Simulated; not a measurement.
input.yaml

```yaml
crystal:
  lattice:
    - [-1.5149267794, 1.8315041032, 1.347840602]
    - [1.8315041032, -1.5149267794, 1.347840602]
    - [3.2688542136, 3.2688542136, -0.7680286538]
  atoms:
    - { symbol: Pt, position: [0.0417351926, 0.9582648074, 1.0] }
    - { symbol: Pt, position: [0.7082648074, 0.2917351926, 0.5] }
hamiltonian:
  xc: pbesol
  pseudopotentials:
    kind: paw
    paw:
      Pt: "pseudopotentials/Pt.paw"
basis:
  ecutwfc: 420
  fft_grid_basis: typed
kpoints:
  mp_grid: { grid: [15, 15, 8], shift: [0, 0, 0] }
magnetization:
  spin_polarized: false
scf:
  occupations: { method: fermi_dirac, width: 0.1 }
  lower_state_search: "off"
output:
  stress: true
```

Output

```
Warning: the record states the generating functional pbe (its physics header spells it `PBE`), which answers neither for hamiltonian.xc's functional nor for the pbesol family's — results may be inconsistent (PPs are generated against a specific XC)
Engine: dft, aarch64-unknown-linux-gnu
Pseudopotentials: kind: paw
Pseudopotential: Pt, paw, valence charge 18, recommended cutoff 420 eV (normal) 
Functional definition: PBEsol
  exchange = pbesol_x
  correlation = pbesol_c
Crystal: 2 atoms, lattice volume = 30.302 Å³
Basis set: ecut = 420 eV, 597 PW (Γ)
Bands: 22, of which v1, the nominal top of the filled ones, is band 18 counted from 1 (17 counted from 0)
Symmetry: 4 space group operations
Space group: C2/c (ITA 15), of the structure as read, at distance tolerance 3.1e-5 Å
k-points: 488 of 1800
Non-local potential: Pt, projectors of the file, l = 0: 3, l = 1: 2, l = 2: 2, l = 3: 1
PAW form: soft (Blöchl's): semilocal exchange-correlation on the pseudo side does not see the compensation charge
PAW frozen core: Pt, regenerated for the run's functional, and the local potential with it (the file was generated under x = pbe(κ = 0.804, μ = 0.2195149727645171), c = pbe(β = 0.06672455060314922))
PAW one-centre angular grid: Pt, 590 points (default); XC on 64 Gauss nodes
Initial density: superposition of atomic densities (neutral atoms: chi_scale 0, normalization atom), corrected by the library's trained network
Initial wavefunctions: pseudopotential atomic-orbital guess
Functional: x = pbesol(κ = 0.804, μ = 0.12345679012345678), c = pbesol(β = 0.046)
SCF iter   1: F=—  HF=-24767.572944 eV  |F-HF|=—  |Δ(HF+E_count)|=         —  Δρ=8.60e-3  dr2=1.52e-2  ethr=1.77e-3  ⟨swp⟩=4.9  Hψ=41379  notcnv=0
SCF iter   2: F=—  HF=-24767.571715 eV  |F-HF|=—  |Δ(HF+E_count)|=   1.23e-3  Δρ=4.35e-3  dr2=3.92e-3  ethr=4.21e-5  ⟨swp⟩=2.2  Hψ=17722  notcnv=0
SCF iter   3: F=—  HF=-24767.570938 eV  |F-HF|=—  |Δ(HF+E_count)|=   7.77e-4  Δρ=6.38e-4  dr2=6.73e-5  ethr=1.09e-5  ⟨swp⟩=2.0  Hψ=15295  notcnv=0
SCF iter   4: F=—  HF=-24767.570950 eV  |F-HF|=—  |Δ(HF+E_count)|=   1.23e-5  Δρ=1.02e-4  dr2=2.68e-6  ethr=1.87e-7  ⟨swp⟩=1.5  Hψ=13088  notcnv=0
SCF iter   5: F=—  HF=-24767.570950 eV  |F-HF|=—  |Δ(HF+E_count)|=   2.40e-8  Δρ=2.85e-5  dr2=1.51e-7  ethr=7.46e-9  ⟨swp⟩=2.1  Hψ=18989  notcnv=0
SCF iter   6: F=-24767.570950 eV  HF=-24767.570950 eV  |F-HF|=3.56e-9  |Δ(HF+E_count)|=   3.19e-8  Δρ=6.53e-6  dr2=1.01e-8  ethr=2.78e-10  ⟨swp⟩=4.0  Hψ=35434  notcnv=0
SCF 1 converged in 6 iterations: F = -24767.570950 eV  dr2 = 1.01e-8
SCF converged after 6 iterations
Free energy (F): -24767.570950 eV
Harris-Foulkes:  -24767.570950 eV  (|F-HF|=3.56e-9)
Internal energy: -24767.458485 eV  (E = F + TS)
E sigma→0 (E₀):  -24767.514718 eV
Entropy (-TS):   -0.112465 eV (-56.233 meV/atom)
Fermi energy:    23.073947 eV
--- Per-component energies (eV) ---
  E_band       = -267.566934
  E_kinetic    = 1276.038255
  E_local      = -2943.215969  (includes V_loc(G=0)·N_el)
  E_nonlocal   = 406.088273
  E_hartree    = 1090.248695
  E_xc         = -520.780810
  E_vxc        = -604.955324  (∫ρ·V_xc dr)
  E_paw        = -18632.701403  (= ΣΔE_a)
  E_vpaw       = -582.015007  (= ΣTr[D̂ρ^β])
  E_aug_tail   = 0.000378  (compensation charges beyond the density's cutoff)
  E_ewald      = -5443.709865
  E_core_change = 0.573962  (= ΣΔE_core)
  E_smearing   = -0.112465  (= −TS)
  E_closure    = -0.000000  (closes the sum)
  Σ components = -24767.570950   (vs F -24767.570950, Δ=0.00e0)
--- Stress (GPa, compression-positive) ---
        0.110681       0.167658      -0.040565
        0.167658       0.110681      -0.040565
       -0.040565      -0.040565      -0.065351
  P = ⅓ Tr σ = 0.0520 GPa (0.520 kbar)
```

Launched by

```sh
dft run input.yaml --threads 2 --pin off --max-ram 5120MiB --backend cpu --events-out ev --progress --plain --runs-dir out
```

On 2 threads of Arm Neoverse V2 (shared host) this took about 4.9 s of wall time and 9.4 s of CPU time.
